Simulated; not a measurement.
ThIr2 in the MgCu2-type structure

The computed numbers are results of PBE, scalar-relativistic (no spin polarisation) in a plane-wave PAW code at 420 eV, Γ-centred 8×8×8 mesh, 0.05 eV Gaussian smearing. The datasets are the program's generated set soft_2.

```xyz
6
Lattice="0.0000 3.8538 3.8538 3.8538 0.0000 3.8538 3.8538 3.8538 0.0000" Properties=species:S:1:pos:R:3 pbc="T T T"
Th    5.7808    5.7808    5.7808
Th    3.8538    3.8538    3.8538
Ir    0.9635    0.9635    0.9635
Ir    0.9635    2.8904    2.8904
Ir    2.8904    0.9635    2.8904
Ir    2.8904    2.8904    0.9635
```

The start was a prototype's sites filled with these elements; the Crystallography Open Database holds the compound in this structure.

The cell has space group Fd-3m (read at 0.01 Å). In it the stress is -0.03, -0.03, -0.03, 0.00, 0.00, 0.00 GPa and the largest force component 0.000 eV/Å. Each change below starts from this cell, without further relaxation. Stress is in GPa, positive in compression, in the order xx, yy, zz, yz, xz, xy; energies are counted from the cell above and are free energies with the smearing's entropy, which match forces and stress in a metal.

One atom was moved along a Cartesian axis, and these forces appeared. Which atom, and about how far?
```
atom  Fx (eV/Å)      Fy      Fz
 Th1      0.000   0.000  -0.449
 Th2      0.000   0.000   0.161
 Ir3     -0.047  -0.047   0.077
 Ir4      0.046  -0.046   0.067
 Ir5     -0.046   0.046   0.067
 Ir6      0.047   0.047   0.077
```

Atom 1 (Th) is moved by 0.08 Å along z; the energy changes by 17.8 meV per cell.

One atom was moved along a Cartesian axis, and these forces appeared. Which atom, and about how far?
| atom | Fx (eV/Å) | Fy | Fz |
| --- | --- | --- | --- |
| Th1 | 0.018 | -0.012 | 0.012 |
| Th2 | 0.017 | -0.012 | 0.012 |
| Ir3 | 0.063 | 0.093 | -0.007 |
| Ir4 | 0.063 | 0.007 | -0.093 |
| Ir5 | 0.004 | -0.007 | 0.007 |
| Ir6 | -0.166 | -0.070 | 0.070 |

Atom 6 (Ir) is moved by 0.02 Å along x; the energy changes by 1.7 meV per cell.

What stress follows from an engineering strain of 1 % in xz, atoms carried along?

0.00, 0.00, 0.00, 0.00, -0.97, 0.00 GPa; the energy changes by 3.5 meV per cell.
```tsv
atom	Fx (eV/Å)	Fy	Fz
Th1	0.000	-0.020	0.000
Th2	0.000	0.020	0.000
Ir3	0.000	0.000	0.000
Ir4	0.000	0.000	0.000
Ir5	0.000	0.000	0.000
Ir6	0.000	0.000	0.000
```
The change of the stress over the strain gives a clamped-atom stiffness of about 97 GPa for this component.
In a harmonic crystal the energy would rise by V(½Cε² − σ₀ε), with σ₀ the stress of the unstrained cell, = 3.5 meV, which matches.

What stress follows from an engineering strain of 2 % in yy, atoms carried along?

-3.14, -5.19, -3.14, 0.00, 0.00, 0.00 GPa; the energy changes by 38.0 meV per cell.
The change of the stress over the strain gives a clamped-atom stiffness of about 258 GPa for this component, a secant value that lies under the elastic constant in tension and over it in compression, by several per cent for each per cent of strain.
In a harmonic crystal the energy would rise by V(½Cε² − σ₀ε), with σ₀ the stress of the unstrained cell, = 37.2 meV, which matches.

All atoms and the cell are disturbed at random:
```xyz
6
Lattice="-0.0652 3.7922 3.8811 3.8090 -0.0576 3.8735 3.7761 3.7517 -0.0247" Properties=species:S:1:pos:R:3 pbc="T T T"
Th    5.5792    5.6062    5.8364
Th    3.8067    3.7172    3.8787
Ir    0.9400    0.9562    0.9096
Ir    0.9026    2.7959    2.8726
Ir    2.9013    0.9227    2.8838
Ir    2.7901    2.8458    1.0112
```
Give the energy change, the stress and the forces.

154.6 meV per cell; stress 4.10, 4.16, 2.01, 0.86, 0.64, 2.51 GPa.
| atom | Fx (eV/Å) | Fy | Fz |
| --- | --- | --- | --- |
| Th1 | 0.561 | 0.187 | -0.248 |
| Th2 | -0.409 | 0.310 | -0.099 |
| Ir3 | 0.271 | -0.446 | 0.411 |
| Ir4 | -0.425 | -0.093 | 0.750 |
| Ir5 | -0.676 | -0.300 | -0.162 |
| Ir6 | 0.677 | 0.341 | -0.652 |

All atoms and the cell are disturbed at random:
```xyz
6
Lattice="0.0027 3.8298 3.7876 3.8277 -0.0194 3.8097 3.8539 3.8781 -0.0456" Properties=species:S:1:pos:R:3 pbc="T T T"
Th    5.6461    5.6964    5.5886
Th    3.9187    4.0814    3.6284
Ir    1.0253    0.9993    0.9816
Ir    0.8886    2.8832    2.8164
Ir    3.0079    0.8484    2.9784
Ir    2.8030    2.7905    0.9981
```
Give the energy change, the stress and the forces.

884.2 meV per cell; stress 7.65, 7.37, 5.39, 2.79, 1.50, -0.51 GPa.
```tsv
atom	Fx (eV/Å)	Fy	Fz
Th1	0.905	1.055	0.311
Th2	-0.778	-1.814	0.307
Ir3	-0.623	-1.466	0.054
Ir4	1.059	-0.786	0.514
Ir5	-2.119	1.732	-0.965
Ir6	1.555	1.278	-0.221
```

These numbers lack spin–orbit coupling.

Run times: 7 timed runs behind this (PBE single point; inputs of 6 atoms) needed 7 to 48 s of wall time each (median 27 s), on 4 threads of Arm Neoverse V1. Launch command: `dft run input.yaml --threads 4 --pin off --max-ram 8192MiB --backend cpu --events-out ev --progress --plain --runs-dir out`. The hosts were shared with other jobs. The program was a development build.
